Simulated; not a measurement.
Computed with an electronic-structure code, DFT PBE, scalar-relativistic, plane waves, PAW. Cutoff 420 eV, Γ-centred meshes of about 0.25 Å⁻¹ or finer for metals and 0.3 Å⁻¹ for insulators (2π included), Gaussian smearing. Collinear spin where magnetic atoms keep a moment.

Relaxed structures of CsLiCr2Te2S3, with energies over the first row. Coordination counts S or Te atoms around Cr, Cs and Li (for each partner element, those within 1.25 times its shortest distance or 1.15 times the sum of covalent radii, where it is the nearest in units of that sum or under 1.3; a plus sign parts groups by distance over the sum of covalent radii).

| # | form | sites | V (Å³/atom) | coordination | ΔE (meV/atom) | moments |
| --- | --- | --- | --- | --- | --- | --- |
| 1 | Cm | Cs 2a; Li 2a; Cr 4b; Te 4b; S 4b, 2a | 29.3 | Cs 11, Li 5, Cr 4 | 0 | ferromagnetic moments up to 2.0 μB |
| 2 | R32 | Cs 3a; Li 3b; Cr 6c; Te 6c; S 9e | 29.2 | Cs 6+6, Li 3, Cr 4 | 10 | ferromagnetic moments up to 2.1 μB |
| 3 | P4mm | Cs 1a; Li 1a; Cr 1b, 1b; Te 2c; S 1b, 2c | 27.0 | Cs 12, Li 4, Cr 5 | 65 | ferromagnetic moments up to 2.6 μB |
| 4 | Pmmm | Cs 1a; Li 1c; Cr 2t; Te 2s; S 1f, 2r | 26.1 | Cs 8+4, Li 4, Cr 5 | 120 | ferromagnetic moments up to 2.4 μB |

A further structure, relaxed alike (ferromagnetic moments up to 2.7 μB):

```
Cs Li Cr Te S
1.0
     3.71477    0.00000    0.00000
    -1.85738    3.21708    0.00000
     0.00000    0.00000   17.81244
Cs Li Cr Te S
1 1 2 2 3
Direct
  0.33333 0.66667 0.43177
  0.00000 0.00000 0.23074
  0.66667 0.33333 0.04867
  0.00000 0.00000 0.71661
  0.33333 0.66667 0.80834
  0.66667 0.33333 0.62424
  0.33333 0.66667 0.11616
  0.00000 0.00000 0.98472
  0.66667 0.33333 0.29675
```

Problem. Place it among the others.

Solution. It falls between rows 3 and 4, 89 meV/atom above row 1, with space group P3m1 (No. 156) and 23.7 Å³/atom. Counting S or Te atoms around Cr, Cs and Li, this cell has Cs 3+3, Li 3+3, Cr 6 and row 1 has Cs 11, Li 5, Cr 4. Cs has 3 S at 3.22 Å, 6 Cs at 3.71 Å, 3 Te at 4.04 Å and 3 Li at 4.17 Å; Li has 3 S at 2.45 Å, 3 S at 2.96 Å, 6 Li at 3.71 Å, 3 Cr at 3.89 Å and 3 Cs at 4.17 Å; Cr on its first site has 6 S at 2.43–2.46 Å; around Te on its first site lie 3 Cr at 2.70 Å; around S on its first site lie 3 Cr at 2.46 Å and 3 Li at 2.96 Å; 4 more sites not described.

The k mesh leaves some 4 meV/atom of noise in the energy of each metallic cell. Weakly bound directions are ill-defined at this level, which has no dispersion term (P4mm, P3m1), and this can change margins and order among such cells. Spin–orbit coupling, which can matter for Te, is left out. No Hubbard U is applied to the 3d shell of Cr. The magnetic state reached may not be the lowest. With atoms moved at random, row 1 (by 41 meV/atom) fell into a lower structure. Row 2, row 3, row 4 and the further cell had no clear such test and can be saddle points. Some candidate types were left out of the draw beforehand, so a known form may be missing.

Wall times, where recorded: PBE phonon run, 11 min on 15 threads; PBE cell relaxation (5 runs, 9 atoms), 4.8 to 18 min each on one thread. They ran on Intel Xeon Platinum 8488C (Sapphire Rapids). Launch command of the longest: `dft run input.yaml --threads 1 --pin off --max-ram 2816MiB --backend cpu --events-out ev --progress --plain --runs-dir out`. The times give a sense of scale, and aren't a controlled comparison. The hosts were shared, so the times are rough. The program was a development build.
